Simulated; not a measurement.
**EuFe2P2 (I4/mmm): equation of state**

An exercise on one series of results from a longer session: the logs are not shown, and one member is left open.

Computed with an electronic-structure code (DFT PBE, scalar-relativistic, plane waves, PAW, unless a step's input says otherwise).

### Starting point

It takes space group I4/mmm (No. 139, tetragonal). The conventional cell has a = 3.807 Å, b = 3.807 Å, c = 10.553 Å, α = 90.00°, β = 90.00°, γ = 90.00°. Around Eu (site symmetry 4/mmm) lie 8 P at 3.10 Å and 8 Fe at 3.25 Å. Fe (site symmetry -4m2) is surrounded by 4 P at 2.20 Å. Around P (site symmetry 4mm) lie 4 Fe at 2.20 Å and 4 Eu at 3.10 Å.

Coordinates:

```cif
data_structure
_symmetry_space_group_name_H-M 'I4/mmm'
_symmetry_Int_Tables_number 139
_cell_length_a 3.8066
_cell_length_b 3.8066
_cell_length_c 10.5530
_cell_angle_alpha 90.000
_cell_angle_beta 90.000
_cell_angle_gamma 90.000
_cell_volume 152.92
loop_
_atom_site_label
_atom_site_type_symbol
_atom_site_symmetry_multiplicity
_atom_site_Wyckoff_symbol
_atom_site_fract_x
_atom_site_fract_y
_atom_site_fract_z
_atom_site_occupancy
Eu1 Eu 2 a 0.00000 0.00000 0.00000 1
Fe1 Fe 4 d 0.50000 0.00000 0.25000 1
P1 P 4 e 0.00000 0.00000 0.35375 1
```

This cell comes from an earlier session at PBE: 15.292 Å³/atom at -0.03 GPa, on a 14×14×14 mesh.

Volume factors to run: 0.980, 1.020, 0.960, 1.040.

The first run:

input.yaml reads:

```yaml
crystal:
  lattice:
    - [-1.8905289031, 1.8905289031, 5.2411014148]
    - [1.8905289031, -1.8905289031, 5.2411014148]
    - [1.8905289031, 1.8905289031, -5.2411014148]
  atoms:
    - { symbol: Eu, position: [0.0, 0.0, 0.0], spin: 7.32 }
    - { symbol: Fe, position: [0.25, 0.75, 0.5], spin: -0.05 }
    - { symbol: Fe, position: [0.75, 0.25, 0.5], spin: -0.05 }
    - { symbol: P, position: [0.3537514109, 0.3537514109, 0.0] }
    - { symbol: P, position: [0.6462485891, 0.6462485891, 0.0] }
basis:
  ecutwfc: 420
  ecutrho_ratio: 4
kpoints:
  mp_grid: { grid: [14, 14, 14] }
hamiltonian:
  xc: pbe
scf:
  occupations: { method: gaussian, width: 0.05 }
output:
  forces: true
  stress: true
  eigenvalues: true
  populations: true
magnetization:
  spin_polarized: true
relax:
  f_tol: 0.01
  max_steps: 40
  cell: { stress_tol: 0.1, fix: [volume] }
```

Run with:

```sh
> dft run input.yaml --threads 2 --pin off --max-ram 5120MiB --backend cpu --events-out ev --progress --plain --runs-dir out
```

Among the steps run: At 0.980 of the relaxed volume; At 1.020 of the relaxed volume; Volume × 0.960; Volume × 1.040.

One of the session's tables, all rows but one given; the rest of the session is left out.

It belongs to the step «Energy and pressure against volume». 

| volume (Å³/atom) | energy (meV/atom) | pressure (GPa) | moment of atom 1 (μB) |
| --- | --- | --- | --- |
| 14.680 | 5.54 | 2.82 | 6.61 |
| 14.986 | 1.33 | 1.51 | 6.64 |
| 15.292 | 0.00 | -0.03 | 6.66 |
| 15.597 | ? | ? | ? |
| 15.903 | 5.43 | -2.78 | 6.69 |

Estimate the missing values for volume (Å³/atom) = 15.597.

Worked estimate for «energy (meV/atom)». A straight line through the neighbours (15.292, 0.00) and (15.903, 5.43) gives 0.00 + (5.43 − 0.00) × (15.597 − 15.292) / (15.903 − 15.292) = 2.71; a parabola fitted to 3 rows on both sides gives 1.36.

**Answer.** energy (meV/atom): 1.38; pressure (GPa): -1.39; moment of atom 1 (μB): 6.68. In «energy (meV/atom)» the line misses by +1.33 and the parabola by -0.02.

Caveats from the session: Warnings in the runs' records: given moment on shells.

Time and hardware: 5 of the runs behind this (inputs of 5 atoms) took 3.2 to 4.8 min of wall time each (median 4.8 min), on 2 threads of Arm Neoverse V1. The hosts were shared, so the times are rough. The program was a development build.
